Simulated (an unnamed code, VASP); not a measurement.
# HC2Cl (H-CC-Cl chair bilayer, AA) in two plane-wave programs, part 2 of 2

Wanted: the spread between two codes on one cell, functional and k mesh. Of the first pair: The structure shown is the start of the unnamed-code relaxation below; VASP solves that cell, so the two are compared at the walk's first step.

VASP 6.6.1 and the unnamed code.

So far: Starting point; the unnamed code: relaxation, PBEsol with D3(BJ).

## Step 3: VASP: single point, PBEsol with D3(BJ), start cell, pair 1

Level of this step: PBEsol with D3(BJ); plane waves and PAW (Cl, C, H) (VASP).

The same cell, functional, mesh and smearing now go to VASP, with its own data sets.

Lines of VASP's logs that name or quote its potential files are left out.

File INCAR:

```
SYSTEM = HC2Cl
PREC = Accurate
ENCUT = 520
EDIFF = 1E-06
NELM = 120
ISMEAR = -1
SIGMA = 0.05
LREAL = .FALSE.
ALGO = Normal
GGA = PS
IVDW = 12
NBANDS = 24
LORBIT = 11
LWAVE = .FALSE.
LCHARG = .FALSE.
ISIF = 2
LDIPOL = .TRUE.
IDIPOL = 3
DIPOL = 0.5 0.5 0.504
LVHAR = .TRUE.
LASPH = .TRUE.
GGA_COMPAT = .FALSE.
NELMDL = -8
KPAR = 2
```

File POSCAR:

```
HC2Cl
1.0
    2.5080000000      0.0000000000      0.0000000000
   -1.2540000000      2.1719920000      0.0000000000
    0.0000000000      0.0000000000     49.8133330000
Cl C H
2 4 2
Direct
    0.6666665899      0.3333331799      0.4055139213
    0.6666665899      0.3333331799      0.5271011879
    0.6666665899      0.3333331799      0.4412473263
    0.3333332566      0.6666665132      0.4514186393
    0.6666665899      0.3333331799      0.5628345929
    0.3333332566      0.6666665132      0.5730058858
    0.3333332566      0.6666665132      0.4728988321
    0.3333332566      0.6666665132      0.5944860787
```

File KPOINTS:

```
Automatic mesh
0
Gamma
18 18 1
0 0 0
```

The projector-augmented-wave data sets are Cl, C and H (PBE family, release 64).

Command:

```
$ mpirun -np 2 vasp_std
```

Numbers of over 12 decimals in the logs are rounded to 6 here.

Output:

```text
[banner, memory and clock lines left out]
running    2 mpi-ranks, on    1 nodes
 distrk:  each k-point on    1 cores,    2 groups
 distr:  one band on    1 cores,    1 groups

 POSCAR found type information on POSCAR ClC H
 POSCAR found :  3 types and       8 ions
|                                                                             |
|               ----> ADVICE to this user running VASP <----                  |
|                                                                             |
|     You enforced a specific xc type in the INCAR file but a different       |
|     [... a line on the potential file left out ...]
|     I HOPE YOU KNOW WHAT YOU ARE DOING!                                     |
|                                                                             |

 LDA part: xc-table for (Slater+PW92), standard interpolation
 POSCAR, INCAR and KPOINTS ok, starting setup
 FFT: planning ... GRIDC
 FFT: planning ... GRID_SOFT
 FFT: planning ... GRID
 WAVECAR not read
 entering main loop
       N       E                     dE             d eps       ncg     rms          rms(c)
DAV:   1     0.299259280856E+03    0.29926E+03   -0.12142E+04  1880   0.102E+03
DAV:   2    -0.810010176165E+01   -0.30736E+03   -0.28026E+03  2792   0.227E+02
DAV:   3    -0.463709737171E+02   -0.38271E+02   -0.37311E+02  2304   0.955E+01
DAV:   4    -0.475509069624E+02   -0.11799E+01   -0.11575E+01  2544   0.192E+01
DAV:   5    -0.475899112874E+02   -0.39004E-01   -0.38550E-01  2592   0.312E+00
DAV:   6    -0.475911473423E+02   -0.12361E-02   -0.12235E-02  2648   0.459E-01
DAV:   7    -0.475911926777E+02   -0.45335E-04   -0.45207E-04  2632   0.692E-02
DAV:   8    -0.475911942177E+02   -0.15401E-05   -0.15359E-05  2336   0.117E-02    0.269E+01
DAV:   9    -0.452341281887E+02    0.23571E+01   -0.24624E+00  2424   0.134E+01    0.138E+01
DAV:  10    -0.499778813698E+02   -0.47438E+01   -0.96133E+00  2488   0.149E+01    0.180E+01
DAV:  11    -0.448368315848E+02    0.51410E+01   -0.65972E+00  2520   0.156E+01    0.271E+00
DAV:  12    -0.447099111163E+02    0.12692E+00   -0.71828E-01  2336   0.558E+00    0.130E+00
DAV:  13    -0.447086079563E+02    0.13032E-02   -0.24137E-01  2448   0.334E+00    0.113E+00
DAV:  14    -0.447314773966E+02   -0.22869E-01   -0.65982E-02  2384   0.141E+00    0.115E+00
[...]
DAV:  27    -0.446952231388E+02   -0.16966E-04   -0.37512E-06  1792   0.139E-02    0.570E-03
DAV:  28    -0.446952258411E+02   -0.27023E-05   -0.11919E-06  1840   0.676E-03    0.479E-03
DAV:  29    -0.446952286200E+02   -0.27789E-05   -0.37944E-07  1624   0.408E-03    0.181E-03
DAV:  30    -0.446952367311E+02   -0.81110E-05   -0.82129E-07  1728   0.588E-03    0.212E-03
DAV:  31    -0.446952388980E+02   -0.21669E-05   -0.19439E-07  1664   0.295E-03    0.980E-04
DAV:  32    -0.446952423945E+02   -0.34965E-05   -0.31375E-07  1616   0.221E-03    0.104E-03
DAV:  33    -0.446952437289E+02   -0.13344E-05   -0.10010E-07  1536   0.228E-03    0.867E-04
DAV:  34    -0.446952443746E+02   -0.64566E-06   -0.81167E-08  1520   0.169E-03
   1 F= -.45489502E+02 E0= -.45486058E+02  d E =-.688615E-02
```

From OUTCAR (step 3):

```text
ion  position               nearest neighbor table
   1  0.667  0.333  0.406-   3 1.78
   2  0.667  0.333  0.527-   5 1.78
   3  0.667  0.333  0.441-   4 1.53   4 1.53   4 1.53   1 1.78
   4  0.333  0.667  0.451-   7 1.07   3 1.53   3 1.53   3 1.53
   5  0.667  0.333  0.563-   6 1.53   6 1.53   6 1.53   2 1.78
   6  0.333  0.667  0.573-   8 1.07   5 1.53   5 1.53   5 1.53
   7  0.333  0.667  0.473-   4 1.07
   8  0.333  0.667  0.594-   6 1.07

  LATTYP: Found a hexagonal cell.
 ALAT       =     2.5080000000
 C/A-ratio  =    19.8617755183

 Subroutine GETGRP returns: Found  6 space group operations
 (whereof  6 operations were pure point group operations)

The static configuration has the point symmetry C_3v.

 Found     37 irreducible k-points:

   k-points           NKPTS =     37   k-points in BZ     NKDIM =     37   number of bands    NBANDS=     24

   dimension x,y,z NGX =    20 NGY =   20 NGZ =  378
   dimension x,y,z NGXF=    40 NGYF=   40 NGZF=  756

   ENCUT  =  520.0 eV  38.22 Ry    6.18 a.u.   4.66  4.66 92.62*2*pi/ulx,y,z

   NELECT =      32.0000    total number of electrons

 k-points in reciprocal lattice and weights: Automatic mesh
   0.00000000  0.00000000  0.00000000       0.003
   0.05555556  0.00000000  0.00000000       0.019
   0.11111111  0.00000000  0.00000000       0.019
   0.16666667  0.00000000  0.00000000       0.019
   0.22222222 -0.00000000  0.00000000       0.019
   0.27777778  0.00000000  0.00000000       0.019
   0.33333333 -0.00000000  0.00000000       0.019
   0.38888889  0.00000000  0.00000000       0.019
   0.44444444 -0.00000000  0.00000000       0.019
[...]
0.33333333  0.27777778  0.00000000       0.037
   0.33333333  0.33333333  0.00000000       0.006

 dipolmoment           0.000000      0.000000     -0.007990 electrons x Angstroem

 average (electrostatic) potential at core
       1 -97.7701       2 -97.7973       3 -58.2065       4 -57.3194       5 -58.1546
       6 -57.3588       7 -40.1320       8 -40.1830

 E-fermi :   0.3319

 k-point     1 :       0.0000    0.0000    0.0000
  band No.  band energies     occupation
    ...
      9      -4.0219      2.00000
     10      -4.0219      2.00000
     11      -4.0195      2.00000
     12      -4.0195      2.00000
     13      -0.7592      2.00000
     14       0.3910      0.46955
     15       0.8580      0.00005
     16       0.8580      0.00005
     17       0.8867      0.00003
     18       0.8867      0.00003
    ...

 k-point     2 :       0.0556    0.0000    0.0000
  band No.  band energies     occupation
    ...
     10      -4.3981      2.00000
     11      -4.1784      2.00000
     12      -4.1761      2.00000
     13      -0.7123      2.00000
     14       0.2012      1.86345
     15       0.4332      0.23273
     16       0.7032      0.00119
     17       0.7594      0.00039
     18       0.7885      0.00022
     19       1.7438      0.00000
    ...

 k-point     3 :       0.1111    0.0000    0.0000
  band No.  band energies     occupation
    ...
     11      -4.5900      2.00000
     12      -4.5880      2.00000
     13      -0.9676      2.00000
     14      -0.8249      2.00000
     15      -0.1472      1.99986
     16       0.4795      0.09925
     17       0.5094      0.05587
     18       0.8259      0.00010
     19       1.9367      0.00000
     20       2.8775      0.00000
    ...

 Edisp (eV)   -0.79426

  Total      17.57384    17.57384     2.10896     0.00000     0.00000     0.00000
  in kB     103.76381   103.76384    12.45222     0.00000     0.00000     0.00000
  external pressure =       73.33 kB  Pullay stress =        0.00 kB

  energy-cutoff  :      520.00
  volume of cell :      271.35
      direct lattice vectors                 reciprocal lattice vectors
     2.508000000  0.000000000  0.000000000     0.398724083  0.230203426  0.000000000
    -1.254000000  2.171992000  0.000000000     0.000000000  0.460406852  0.000000000
     0.000000000  0.000000000 49.813333000     0.000000000  0.000000000  0.020074947

 POSITION                                       TOTAL-FORCE (eV/Angst)
 -----------------------------------------------------------------------------------
      1.25400      0.72400     20.20000         0.000000      0.000000      0.128416
      1.25400      0.72400     26.25667        -0.000000      0.000000     -0.201662
      1.25400      0.72400     21.98000        -0.000000     -0.000000      1.183559
      0.00000      1.44799     22.48667         0.000000     -0.000000     -2.911942
      1.25400      0.72400     28.03667        -0.000000     -0.000000      1.367261
      0.00000      1.44799     28.54333         0.000000     -0.000000     -2.914622
      0.00000      1.44799     23.55667         0.000000     -0.000000      1.644115
      0.00000      1.44799     29.61333        -0.000000     -0.000000      1.704875
 -----------------------------------------------------------------------------------
    total drift:                                0.000000      0.000945      0.000163

  FREE ENERGIE OF THE ION-ELECTRON SYSTEM (eV)
  ---------------------------------------------------
  free  energy   TOTEN  =       -45.4895015446 eV

  energy  without entropy=      -45.4826153991  energy(sigma->0) =      -45.48605847

 vacuum level on the upper side and lower side of the slab         2.591         2.856

 total charge
# of ion       s       p       d       tot
------------------------------------------
    1        1.622   3.539   0.000   5.161
    2        1.625   3.534   0.000   5.159
    3        0.824   1.669   0.000   2.493
    4        0.838   1.785   0.000   2.623
    5        0.824   1.674   0.000   2.498
    6        0.838   1.782   0.000   2.620
    7        0.650   0.054   0.000   0.704
    8        0.654   0.052   0.000   0.707
--------------------------------------------------
tot          7.876  14.089   0.000  21.965

[... 3 further parts left out ...]
```

## Step 4: Side by side

Known differences besides the potentials themselves: the unnamed code cuts the interaction across the vacuum, VASP repeats the sheet with a dipole correction (LDIPOL); the cutoff is 420 eV in the unnamed code and 520 eV in VASP; the unnamed code makes its cores anew for this functional, VASP keeps those of its PBE data sets. Total energies have different zeros and are not compared.

Forces (eV/Å; atoms numbered as in POSCAR):

```tsv
atom	unnamed code x, y, z	VASP x, y, z
Cl1	0.000, 0.000, 0.034	0.000, 0.000, 0.128
Cl2	0.000, 0.000, -0.297	0.000, 0.000, -0.202
C3	0.000, 0.000, 1.316	0.000, 0.000, 1.184
C4	0.000, 0.000, -2.918	0.000, 0.000, -2.912
C5	0.000, 0.000, 1.497	0.000, 0.000, 1.367
C6	0.000, 0.000, -2.917	0.000, 0.000, -2.915
H7	0.000, 0.000, 1.613	0.000, 0.000, 1.644
H8	0.000, 0.000, 1.673	0.000, 0.000, 1.705
```

The forces differ by 48 meV/Å r.m.s., which is 4.6 % of the r.m.s. force of 1.039 eV/Å (both taken over all components). Where the cell holds vacuum, a pressure given here is an average over it and none of the material.

## Step 5: unnamed code: relaxation, PBEsol with D3(BJ)

This run makes the geometry at which the two programs are then compared.

The structure compared here is the end of the unnamed-code relaxation.

This is the run of step 2 again, met here at its other cell.

## Step 6: VASP: single point, PBEsol with D3(BJ), relaxed cell, pair 2

The same cell, functional, mesh and smearing now go to VASP, with its own data sets.

INCAR is that of step 3.

File POSCAR:

```
HC2Cl
1.0
    2.7165330152      0.0000000000      0.0000000000
   -1.3582665076      2.3525866014      0.0000000000
    0.0000000000      0.0000000000     49.8133333331
Cl C H
2 4 2
Direct
    0.6666666667      0.3333333333      0.4121902808
    0.6666666667      0.3333333333      0.5214292543
    0.6666666667      0.3333333333      0.4475887294
    0.3333333334      0.6666666666      0.4568247862
    0.6666666667      0.3333333333      0.5568713632
    0.3333333334      0.6666666666      0.5660890743
    0.3333333334      0.6666666666      0.4791095479
    0.3333333334      0.6666666666      0.5884033880
```

KPOINTS is that of step 3.

Command:

```
$ mpirun -np 2 vasp_std
```

Output:

```text
[banner, memory and clock lines left out]
running    2 mpi-ranks, on    1 nodes
[...]
[... a notice as in an earlier step ...]

 LDA part: xc-table for (Slater+PW92), standard interpolation
 POSCAR, INCAR and KPOINTS ok, starting setup
[...]
entering main loop
       N       E                     dE             d eps       ncg     rms          rms(c)
DAV:   1     0.291385118371E+03    0.29139E+03   -0.11607E+04  1880   0.100E+03
DAV:   2    -0.447510419460E+01   -0.29586E+03   -0.27085E+03  2808   0.213E+02
DAV:   3    -0.470204108148E+02   -0.42545E+02   -0.41652E+02  2384   0.970E+01
DAV:   4    -0.482939276194E+02   -0.12735E+01   -0.12588E+01  2448   0.200E+01
[...]
DAV:  32    -0.463611992554E+02   -0.28101E-05   -0.32373E-07  1544   0.236E-03    0.128E-03
DAV:  33    -0.463612010412E+02   -0.17858E-05   -0.14457E-07  1560   0.136E-03    0.644E-04
DAV:  34    -0.463612014483E+02   -0.40715E-06   -0.35077E-08  1496   0.763E-04
   1 F= -.47079329E+02 E0= -.47076993E+02  d E =-.467101E-02
```

Parts of OUTCAR (step 6):

```text
 Edisp (eV)   -0.71813

  Total       0.03650     0.03650    -0.29856     0.00000     0.00000     0.00000
  in kB       0.18371     0.18371    -1.50258     0.00000     0.00000     0.00000
  external pressure =       -0.38 kB  Pullay stress =        0.00 kB

 POSITION                                       TOTAL-FORCE (eV/Angst)
 -----------------------------------------------------------------------------------
      1.35827      0.78420     20.53257         0.000000      0.000000      0.093151
      1.35827      0.78420     25.97413        -0.000000      0.000000      0.091173
      1.35827      0.78420     22.29589         0.000000     -0.000000     -0.106232
      0.00000      1.56839     22.75597         0.000000     -0.000000     -0.022678
      1.35827      0.78420     27.73962        -0.000000      0.000000     -0.104873
      0.00000      1.56839     28.19878        -0.000000      0.000000     -0.017125
      0.00000      1.56839     23.86604         0.000000      0.000000      0.033494
      0.00000      1.56839     29.31033         0.000000      0.000000      0.033091
 -----------------------------------------------------------------------------------
    total drift:                               -0.000000     -0.000000     -0.000180

  FREE ENERGIE OF THE ION-ELECTRON SYSTEM (eV)
  ---------------------------------------------------
  free  energy   TOTEN  =       -47.0793289193 eV

  energy  without entropy=      -47.0746579066  energy(sigma->0) =      -47.07699341

[... 1 part as in an earlier step ...]

[... 2 further parts left out ...]
[key lines of the parts left out:]
E-fermi :  -0.2779
```

## Step 7: Side by side

Forces (eV/Å; atoms numbered as in POSCAR):

```tsv
atom	unnamed code x, y, z	VASP x, y, z
Cl1	0.000, 0.000, 0.002	0.000, 0.000, 0.093
Cl2	0.000, 0.000, -0.001	0.000, 0.000, 0.091
C3	0.000, 0.000, 0.001	0.000, 0.000, -0.106
C4	0.000, 0.000, -0.002	0.000, 0.000, -0.023
C5	0.000, 0.000, 0.000	0.000, 0.000, -0.105
C6	0.000, 0.000, 0.002	0.000, 0.000, -0.017
H7	0.000, 0.000, -0.001	0.000, 0.000, 0.033
H8	0.000, 0.000, -0.001	0.000, 0.000, 0.033
```

The forces differ by 42 meV/Å r.m.s., where the r.m.s. force is 0.001 eV/Å in the unnamed code and 0.042 eV/Å in VASP: the atoms lie near their places of rest in the unnamed code, so a percentage would say little (all taken over all components). Where the cell holds vacuum, a pressure given here is an average over it and none of the material.

## Step 8: Summary of results

| Item | Value |
| --- | --- |
| r.m.s. force difference (single point, PBEsol with D3(BJ), start cell, pair 1) | 4.6 % of the r.m.s. force |
| r.m.s. force difference (single point, PBEsol with D3(BJ), relaxed cell, pair 2) | 42 meV/Å |

What this shows: The r.m.s. force difference is 42 meV/Å (single point, PBEsol with D3(BJ), relaxed cell, pair 2), beyond the 12 meV/Å picked in this series as the mark of a large difference. What causes the difference of the single point, PBEsol with D3(BJ), start cell, pair 1 pair stays open here. What causes the difference of the single point, PBEsol with D3(BJ), relaxed cell, pair 2 pair stays open here. How closely two codes agree says nothing of how well the functional describes the real material.

[Lines on the potential files, build, host, timing and source positions are cut from VASP's logs without a mark.]

[Logs are printed without paths, hosts, clocks, repeated set-up lines and the standing remarks that a program may print on its own settings, such as how far it seeks lower states.]

[Hosts, paths, dates, database ids (printed as entryN), source tags and the programs' standing remarks are cut or masked in the printed files.]

[VASP runs that did not converge can be left out without a line of their own.]
